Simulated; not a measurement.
A plane-wave DFT run (scalar-relativistic PAW potentials unless the input names others): input and command.

```yaml
crystal:
  lattice:
    - [6.7022226255, 0.0, 0.0]
    - [-3.3511113128, 5.8042950555, 0.0]
    - [0.0, 0.0, 4.3378377789]
  atoms:
    - { symbol: In, position: [0.5, 0.0, 0.0] }
    - { symbol: In, position: [0.5, 0.5, 0.0] }
    - { symbol: In, position: [0.0, 0.5, 0.0] }
    - { symbol: Se, position: [0.0, 0.0, 0.0] }
    - { symbol: Se, position: [0.3333333333, 0.6666666667, 0.5] }
    - { symbol: Se, position: [0.6666666667, 0.3333333333, 0.5] }
basis:
  ecutwfc: 420
kpoints:
  mp_grid: { grid: [6, 5, 9] }
hamiltonian:
  xc: pbe
scf:
  occupations: { method: gaussian, width: 0.1 }
  max_iter: 50
output:
  forces: true
  eigenvalues: true
  stress: true
```

```bash
dft run input.yaml --threads 1 --pin off --max-ram 2560MiB --backend cpu --events-out ev --progress --plain --runs-dir out
```

Abridged log:
```
Warning: crystal.symmetry: narrowed to the stabiliser of the k-point mesh — unitary ops 24 → 4; excluded 20 operations that carry a point of the 6×5×9 mesh (shift [0, 0, 0]) off the mesh (the run samples exactly the mesh kpoints.mp_grid names, as under crystal.symmetry.detect: false, and its converged state has the mesh's symmetry, not the crystal's; ε∞, the Born charges and the force constants of a linear response (`dielectric:` by the response, `phonons.method: dfpt`) are averaged over those of the crystal's operations that the state keeps within a tolerance, where `mesh_tensors`, `unaverage ...
Pseudopotentials: kind: paw
Pseudopotential: In, paw, valence charge 13, recommended cutoff 420 eV (normal)
Pseudopotential: Se, paw, valence charge 16, recommended cutoff 420 eV (normal)
Functional definition: PBE
Crystal: 6 atoms, lattice volume = 168.749 Å³
Basis set: ecut = 420 eV, 3327 PW (Γ), exchange–correlation on 90×90×60 points (8 copies of the dense FFT grid, shifted against one another)
Bands: 53, of which v1, the nominal top of the filled ones, is band 44 counted from 1 (43 counted from 0)
Symmetry: 4 space group operations
k-points: 80 of 270
Initial density: superposition of atomic densities (neutral atoms: chi_scale 0, normalization atom), corrected by the library's trained network
Initial wavefunctions: pseudopotential atomic-orbital guess
Functional: x = pbe(κ = 0.804, μ = 0.21951497), c = pbe(β = 0.06672455)
SCF iter   1: F=—  HF=-33201.642035 eV  |F-HF|=—  |Δ(HF+E_count)|=         —  Δρ=3.40e-3  dr2=5.03e-2  ethr=1.77e-3  ⟨swp⟩=6.7  Hψ=15937  notcnv=0  defer=33
SCF iter   2: F=—  HF=-33201.635290 eV  |F-HF|=—  |Δ(HF+E_count)|=   6.75e-3  Δρ=1.19e-3  dr2=4.01e-3  ethr=5.78e-5  ⟨swp⟩=2.3  Hψ=6679  notcnv=0  defer=46
SCF iter   3: F=—  HF=-33201.635159 eV  |F-HF|=—  |Δ(HF+E_count)|=   1.30e-4  Δρ=9.27e-4  dr2=1.17e-3  ethr=4.61e-6  ⟨swp⟩=2.0  Hψ=6271  notcnv=0  defer=46
SCF iter   4: F=—  HF=-33201.634619 eV  |F-HF|=—  |Δ(HF+E_count)|=   5.40e-4  Δρ=6.89e-5  dr2=1.21e-5  ethr=1.35e-6  ⟨swp⟩=2.0  Hψ=6205  notcnv=0  defer=46
SCF iter   5: F=—  HF=-33201.634603 eV  |F-HF|=—  |Δ(HF+E_count)|=   1.53e-5  Δρ=2.15e-5  dr2=9.03e-7  ethr=1.39e-8  ⟨swp⟩=2.0  Hψ=7490  notcnv=0  defer=46
SCF iter   6: F=—  HF=-33201.634604 eV  |F-HF|=—  |Δ(HF+E_count)|=   3.76e-7  Δρ=7.94e-6  dr2=1.00e-7  ethr=1.15e-10  ⟨swp⟩=10.0  Hψ=20722  notcnv=0
SCF iter   7: F=-33201.634604 eV  HF=-33201.634604 eV  |F-HF|=7.61e-9  |Δ(HF+E_count)|=   7.60e-8  Δρ=2.30e-6  dr2=1.25e-8  ethr=1.15e-10  ⟨swp⟩=4.0  Hψ=15012  notcnv=0
SCF 1 converged in 7 iterations: F = -33201.634604 eV  dr2 = 1.25e-8
SCF converged after 7 iterations
Free energy (F): -33201.634604 eV
Harris-Foulkes:  -33201.634604 eV  (|F-HF|=7.61e-9)
Internal energy: -33201.613435 eV  (E = F + TS)
E sigma→0 (E₀):  -33201.624019 eV
Entropy (-TS):   -0.021169 eV (-3.528 meV/atom)
Fermi energy:    7.466037 eV
--- Forces (eV/Å), atoms counted from 1 ---
  atom   1  In     0.00000000     0.00000000     0.00000000
  atom   2  In     0.00000000     0.00000000     0.00000000
  atom   3  In     0.00000000     0.00000000     0.00000000
  atom   4  Se     0.00000000     0.00000000     0.00000000
  atom   5  Se    -0.01190447     0.00176411     0.00000000
  atom   6  Se     0.01190447    -0.00176411     0.00000000
--- Stress (GPa, compression-positive) ---
        0.103112      -0.029509       0.000000
       -0.029509       0.116562       0.000000
        0.000000       0.000000      -0.067548
  P = ⅓ Tr σ = 0.0507 GPa (0.507 kbar)
```

One setting here is unusual or wrong in general: a mesh that breaks the symmetry (kpoints.mp_grid.grid: [6, 6, 8] → [6, 5, 9]). For this cell it did little harm to the result: the run converged in 7 SCF iterations with an energy at zero smearing 0.60 meV/atom below the reference's, pressure 0.05 GPa, largest force 0.012 eV/Å, no gap on the mesh. The program drops the symmetry operations that the mesh breaks, which leaves more k-points to solve, 80 here. A reference run on usual settings, whose relaxation ended at this geometry, converged, and the end of its own relaxation has pressure 0.03 GPa, largest force 0.000 eV/Å, no gap on the mesh.

Time: 46 s on 1 thread of Intel(R) Xeon(R) Platinum 8488C (Sapphire Rapids), on a shared host, peak memory 0.76 GiB.